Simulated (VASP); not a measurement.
# GaAs in VASP: notebook

The runs below take GaAs through work function, with PBE, LDA.

Program: VASP 6.6.1. These are calculated values, not measurements. Logs are shortened: lines on timing, memory, paths and dates and some standing lists are left out, and cuts for length are marked.

**1. The slab as given**

The cell holds a slab with vacuum, 18 atoms: a = 3.997 Å, b = 5.653 Å, c = 29.989 Å, α = 90.00°, β = 90.00°, γ = 90.00°.

**2. Work function, PBE**

Contents of INCAR:

```
ALGO = Normal
EDIFF = 1E-6
ENCUT = 520
GGA = PE
ISIF = 2
ISMEAR = 0
LASPH = T
LCHARG = T
LELF = T
LREAL = F
LVACPOTAV = T
LVHAR = T
LWAVE = F
NELM = 60
PREC = Accurate
SIGMA = 0.02
```

Contents of KPOINTS:

```
k-points
0
Gamma
  8 6 1
```

Contents of POSCAR:

```
GaAs
1.0
    3.9972750000      0.0000000000      0.0000000000
    0.0000000000      5.6530000000      0.0000000000
    0.0000000000      0.0000000000     29.9890990000
Ga As
9 9
Direct
    0.0000000000      0.0609150000      0.2415840000
    0.5000000000      0.4830540000      0.2915810000
    0.0000000000      0.9880420000      0.3645660000
    0.5000000000      0.4851110000      0.4312580000
    0.0000000000      0.9865730000      0.5000000000
    0.5000000000      0.4851110000      0.5687420000
    0.0000000000      0.9880420000      0.6354340000
    0.5000000000      0.4830540000      0.7084190000
    0.0000000000      0.0609150000      0.7584160000
    0.5000000000      0.2743380000      0.2177580000
    0.0000000000      0.7388010000      0.2960350000
    0.5000000000      0.2431580000      0.3622300000
    0.0000000000      0.7384800000      0.4321410000
    0.5000000000      0.2396270000      0.5000000000
    0.0000000000      0.7384800000      0.5678590000
    0.5000000000      0.2431580000      0.6377700000
    0.0000000000      0.7388010000      0.7039650000
    0.5000000000      0.2743380000      0.7822420000
```

Potentials or basis: VASP PAW PBE potentials, release 64 (Ga_d, As).

Launch:

```console
cat potpaw_PBE.64/Ga_d/POTCAR potpaw_PBE.64/As/POTCAR > POTCAR
mpirun -np 1 vasp_std > vasp.out
```

OUTCAR:

```text
EDIFF = 1E-6
   ENCUT = 520
   GGA = PE
   ISIF = 2
   ISMEAR = 0
   LASPH = T
   LREAL = F
   NELM = 60
   PREC = Accurate

 ion  position               nearest neighbor table
   1  0.000  0.061  0.242-  10 2.44  10 2.44  11 2.45
   2  0.500  0.483  0.292-  11 2.47  11 2.47  10 2.51  12 2.52
   3  0.000  0.988  0.365-  12 2.47  12 2.47  13 2.47  11 2.49
   4  0.500  0.485  0.431-  13 2.46  13 2.46  12 2.48  14 2.49
   5  0.000  0.987  0.500-  14 2.46  14 2.46  15 2.47  13 2.47
   6  0.500  0.485  0.569-  15 2.46  15 2.46  16 2.48  14 2.49
   7  0.000  0.988  0.635-  16 2.47  16 2.47  15 2.47  17 2.49
   8  0.500  0.483  0.708-  17 2.47  17 2.47  18 2.51  16 2.52
   9  0.000  0.061  0.758-  18 2.44  18 2.44  17 2.45
  10  0.500  0.274  0.218-   1 2.44   1 2.44   2 2.51
  11  0.000  0.739  0.296-   1 2.45   2 2.47   2 2.47   3 2.49
  12  0.500  0.243  0.362-   3 2.47   3 2.47   4 2.48   2 2.52
  13  0.000  0.738  0.432-   4 2.46   4 2.46   3 2.47   5 2.47
  14  0.500  0.240  0.500-   5 2.46   5 2.46   6 2.49   4 2.49
  15  0.000  0.738  0.568-   6 2.46   6 2.46   7 2.47   5 2.47
  16  0.500  0.243  0.638-   7 2.47   7 2.47   6 2.48   8 2.52
  17  0.000  0.739  0.704-   9 2.45   8 2.47   8 2.47   7 2.49
  18  0.500  0.274  0.782-   9 2.44   9 2.44   8 2.51

  LATTYP: Found a simple orthorhombic cell.
 ALAT       =     3.9972750000
 B/A-ratio  =     1.4142134329
 C/A-ratio  =     7.5023857503

  Lattice vectors:

 A1 = (   3.9972750000,   0.0000000000,   0.0000000000)
 A2 = (   0.0000000000,   5.6530000000,   0.0000000000)
 A3 = (   0.0000000000,   0.0000000000,  29.9890990000)

Analysis of symmetry for initial positions (statically):
=====================================================================
 Subroutine PRICEL returns:
 Original cell was already a primitive cell.

 Routine SETGRP: Setting up the symmetry group for a
 simple orthorhombic supercell.

 Subroutine GETGRP returns: Found  4 space group operations
 (whereof  4 operations were pure point group operations)
 out of a pool of  8 trial point group operations.

The static configuration has the point symmetry C_2v.

Analysis of symmetry for dynamics (positions and initial velocities):
=====================================================================
 Subroutine PRICEL returns:
 Original cell was already a primitive cell.

 Routine SETGRP: Setting up the symmetry group for a
 simple orthorhombic supercell.

 Subroutine GETGRP returns: Found  4 space group operations
 (whereof  4 operations were pure point group operations)
 out of a pool of  8 trial point group operations.

The dynamic configuration has the point symmetry C_2v.

 Subroutine INISYM returns: Found  4 space group operations
 (whereof  4 operations are pure point group operations),
 and found     1 'primitive' translations

----------------------------------------------------------------------------------------

                                     Primitive cell

  volume of cell :     677.6515

  direct lattice vectors                    reciprocal lattice vectors
     3.997275000  0.000000000  0.000000000     0.250170429  0.000000000  0.000000000
     0.000000000  5.653000000  0.000000000     0.000000000  0.176897223  0.000000000
     0.000000000  0.000000000 29.989099000     0.000000000  0.000000000  0.033345450

  length of vectors
     3.997275000  5.653000000 29.989099000     0.250170429  0.176897223  0.033345450

  position of ions in fractional coordinates (direct lattice)
     0.000000000  0.060915000  0.241584000
     0.500000000  0.483054000  0.291581000
     0.000000000  0.988042000  0.364566000
     0.500000000  0.485111000  0.431258000
     0.000000000  0.986573000  0.500000000
     0.500000000  0.485111000  0.568742000
[... 10 lines left out ...]
     0.000000000  0.738801000  0.703965000
     0.500000000  0.274338000  0.782242000

  ion indices of the primitive-cell ions
   primitive index   ion index
                 1           1
                 2           2
                 3           3
                 4           4
                 5           5
                 6           6
[... 10 lines left out ...]
                17          17
                18          18

----------------------------------------------------------------------------------------

 KPOINTS: k-points

Automatic generation of k-mesh.
 Grid dimensions read from file:
 generate k-points for:    8    6    1

 Generating k-lattice:

  Cartesian coordinates                     Fractional coordinates (reciprocal lattice)
     0.031271304  0.000000000  0.000000000     0.125000000  0.000000000  0.000000000
     0.000000000  0.029482870  0.000000000     0.000000000  0.166666667  0.000000000
     0.000000000  0.000000000  0.033345450     0.000000000  0.000000000  1.000000000

  Length of vectors
     0.031271304  0.029482870  0.033345450

  Shift w.r.t. Gamma in fractional coordinates (k-lattice)
     0.000000000  0.000000000  0.000000000

 Subroutine IBZKPT returns following result:
 ===========================================

 Found     20 irreducible k-points:

 Following reciprocal coordinates:
            Coordinates               Weight
  0.000000  0.000000  0.000000      1.000000
  0.125000  0.000000  0.000000      2.000000
  0.250000  0.000000  0.000000      2.000000
  0.375000  0.000000  0.000000      2.000000
  0.500000  0.000000  0.000000      1.000000
  0.000000  0.166667  0.000000      2.000000
[... 12 lines left out ...]
  0.375000  0.500000  0.000000      2.000000
  0.500000  0.500000  0.000000      1.000000
   k-points           NKPTS =     20   k-points in BZ     NKDIM =     20   number of bands    NBANDS=     97
   number of dos      NEDOS =    301   number of ions     NIONS =     18
   total plane-waves  NPLWV = 282240
   dimension x,y,z NGX =    30 NGY =   42 NGZ =  224
   dimension x,y,z NGXF=    60 NGYF=   84 NGZF=  448
   ions per type =               9   9
   NGX,Y,Z   is equivalent  to a cutoff of  12.48, 12.35, 12.42 a.u.
   NGXF,Y,Z  is equivalent  to a cutoff of  24.95, 24.70, 24.84 a.u.
 SYSTEM =  unknown system
   PREC   = accura    normal or accurate (medium, high low for compatibility)
   ISTART =      0    job   : 0-new  1-cont  2-samecut
   ICHARG =      2    charge: 1-file 2-atom 10-const
   ISPIN  =      1    spin polarized calculation?
   LNONCOLLINEAR =      F non collinear calculations
   LSORBIT =      F    spin-orbit coupling
   LASPH  =      T    aspherical Exc in radial PAW
   ENCUT  =  520.0 eV  38.22 Ry    6.18 a.u.   7.43 10.51 55.76*2*pi/ulx,y,z
   NELM   =     60;   NELMIN=  2; NELMDL= -5     # of ELM steps
   EDIFF  = 0.1E-05   stopping-criterion for ELM
   LREAL  =      F    real-space projection
   EDIFFG = 0.1E-04   stopping-criterion for IOM
   NSW    =      0    number of steps for IOM
   IBRION =     -1    ionic relax: 0-MD 1-quasi-New 2-CG
   NFREE  =      0    steps in history (QN), initial steepest desc. (CG)
   ISIF   =      2    stress and relaxation
   ISYM   =      2    0-nonsym 1-usesym 2-fastsym
   POTIM  = 0.5000    time-step for ionic-motion
   TEBEG  =    0.0;   TEEND  =   0.0 temperature during run
   PSTRESS=    0.0 pullay stress
   NELECT =     162.0000    total number of electrons
   NUPDOWN=      -1.0000    fix difference up-down
   EMIN   =  10.00;   EMAX   =-10.00  energy-range for DOS
   EFERMI =   0.00;   METHOD = LEGACY
   ISMEAR =     0;   SIGMA  =   0.02  broadening in eV -4-tet -1-fermi 0-gaus
   EFERMI_NEDOS =   21; number of points for ismear=-14 and -15
   IALGO  =     38    algorithm
   IMIX   =      4    mixing-type and parameters
     AMIX     =   0.40;   BMIX     =  1.00
     AMIX_MAG =   1.60;   BMIX_MAG =  1.00
  volume/ion in A,a.u.               =      37.65       254.06
  Fermi-wavevector in a.u.,A,eV,Ry     =   1.016041  1.920038 14.045816  1.032338
  Thomas-Fermi vector in A             =   2.149361
   LORBIT       =      0    0 simple, 1 ext, 2 COOP (PROOUT), +10 PAW based schemes
   GGA     = PE    functional components
   LHFCALC =     F    Hartree Fock is set to
   AEXX    =    0.0000 exact exchange contribution
   IVDW    =     0    specifies the selected vdW correction
   LEPSILON=     F    determine dielectric tensor
   LRPA    =     F    only Hartree local field effects (RPA)
 non-spin polarized calculation
 Gauss-broadening in eV      SIGMA  =   0.02
  energy-cutoff  :      520.00
  volume of cell :      677.65
 maximum number of plane-waves:     18309
 NGX is ok and might be reduce to    30
   NGX = 15   NGY = 21   NGZ =111

 number of electron     162.0000019 magnetization

 Free energy of the ion-electron system (eV)
  ---------------------------------------------------
  ext. energy  EPLUGINS =         0.00000000
  ---------------------------------------------------
  free energy    TOTEN  =       -72.78308407 eV

  energy without entropy =      -72.78308407  energy(sigma->0) =      -72.78308407

 E-fermi :   0.6127     XC(G=0):  -6.3134

 val. band max:        0.4813315873   @ k =   0.0000   0.0000   0.0000
 cond. band min:       1.2028804286   @ k =   0.0000   0.0000   0.0000
 fundamental gap:      0.7215488413
 Fermi energy:         0.6126656977

 k-point     1 :       0.0000    0.0000    0.0000
  band No.  band energies     occupation
      1     -14.5605      2.00000
      2     -14.5605      2.00000
      3     -14.4763      2.00000
      4     -14.4762      2.00000
      5     -14.4367      2.00000
      6     -14.4367      2.00000
[... 85 lines left out ...]
     92       3.2908      0.00000
     93       3.8464      0.00000

 k-point     2 :       0.1250    0.0000    0.0000
  band No.  band energies     occupation
      1     -14.5580      2.00000
      2     -14.5580      2.00000
      3     -14.4760      2.00000
      4     -14.4760      2.00000
      5     -14.4393      2.00000
      6     -14.4393      2.00000
[... 1717 lines left out ...]
     92       4.1300      0.00000
     93       4.8270      0.00000

 k-point    20 :       0.5000    0.5000    0.0000
  band No.  band energies     occupation
      1     -14.5395      2.00000
      2     -14.5395      2.00000
      3     -14.4690      2.00000
      4     -14.4690      2.00000
      5     -14.4628      2.00000
      6     -14.4628      2.00000
[... 85 lines left out ...]
     92       4.6470      0.00000
     93       4.7084      0.00000
 [bands above 93 left out]

------------------------ aborting loop because EDIFF is reached ----------------------------------------

  FORCE on cell =-STRESS in cart. coord.  units (eV):
  Direction    XX          YY          ZZ          XY          YZ          ZX
  --------------------------------------------------------------------------------------
  -------------------------------------------------------------------------------------
  Total        4.6795169      3.5992159      0.3771524      0.0000000      0.0000000      0.0000000
  in kB       11.0638217      8.5096568      0.8917045      0.0000000      0.0000000      0.0000000
  external PRESSURE =       6.8217277 kB  Pullay stress =       0.0000000 kB

 VOLUME and BASIS-vectors are now :
 -----------------------------------------------------------------------------
  energy-cutoff  :      520.00
  volume of cell :      677.65
      direct lattice vectors                 reciprocal lattice vectors
     3.997275000  0.000000000  0.000000000     0.250170429  0.000000000  0.000000000
     0.000000000  5.653000000  0.000000000     0.000000000  0.176897223  0.000000000
     0.000000000  0.000000000 29.989099000     0.000000000  0.000000000  0.033345450

 POSITION                                       TOTAL-FORCE (eV/Angst)
 -----------------------------------------------------------------------------------
      0.00000      0.34435      7.24489         0.000000     -0.008247     -0.005025
      1.99864      2.73070      8.74425         0.000000     -0.024374     -0.005007
      0.00000      5.58540     10.93301        -0.000000     -0.006626     -0.015384
      1.99864      2.74233     12.93304        -0.000000     -0.001002     -0.004500
      0.00000      5.57710     14.99455         0.000000     -0.003377     -0.000000
      1.99864      2.74233     17.05606        -0.000000     -0.001002      0.004500
[... 10 lines left out ...]
      0.00000      4.17644     21.11128         0.000000     -0.009588     -0.006392
      1.99864      1.55083     23.45873         0.000000      0.018594      0.007124
 -----------------------------------------------------------------------------------
    total drift:                                0.000000      0.001005     -0.000030

  FREE ENERGIE OF THE ION-ELECTRON SYSTEM (eV)
  ---------------------------------------------------
  free  energy   TOTEN  =       -72.7830840667 eV

  energy  without entropy=      -72.7830840667  energy(sigma->0) =      -72.78308407
```

Wall time 56 min (1 thread of Intel Xeon Platinum 8488C (Sapphire Rapids), shared host); peak memory 1.1 GiB.

Results:

| Quantity | Value |
| --- | --- |
| Free energy | -72.7831 eV |
| Largest force | 0.025 eV/Å |
| Band gap on the k mesh | 0.72 eV, direct |

Forces on the atoms (eV/Å):
```
Ga   0.000 -0.008 -0.005
Ga   0.000 -0.024 -0.005
Ga   0.000 -0.007 -0.015
Ga   0.000 -0.001 -0.004
Ga   0.000 -0.003  0.000
Ga   0.000 -0.001  0.004
Ga   0.000 -0.007  0.015
Ga   0.000 -0.024  0.005
Ga   0.000 -0.008  0.005
As   0.000  0.019 -0.007
As   0.000 -0.010  0.006
As   0.000  0.008 -0.004
As   0.000  0.016 -0.005
As   0.000  0.018  0.000
As   0.000  0.016  0.005
As   0.000  0.008  0.004
As   0.000 -0.010 -0.006
As   0.000  0.019  0.007
```

Levels at points of the mesh, in eV from the valence-band top:
| k point | band 79 | band 80 | band 81 | band 82 | band 83 | band 84 |
| --- | --- | --- | --- | --- | --- | --- |
| (0.00, 0.00, 0.00) | -0.30 | -0.11 | 0.00 | 0.72 | 1.47 | 1.49 |
| (0.50, 0.00, 0.00) | -1.56 | -1.30 | -1.16 | 0.82 | 0.86 | 1.62 |
| (0.00, 0.50, 0.00) | -1.01 | -1.00 | -0.95 | 0.97 | 1.15 | 1.22 |
| (0.50, 0.50, 0.00) | -1.30 | -0.96 | -0.96 | 0.73 | 1.31 | 1.33 |

A hybrid or GW would open this gap; PBE tends to underestimate it.

[end of part 1 of 2]
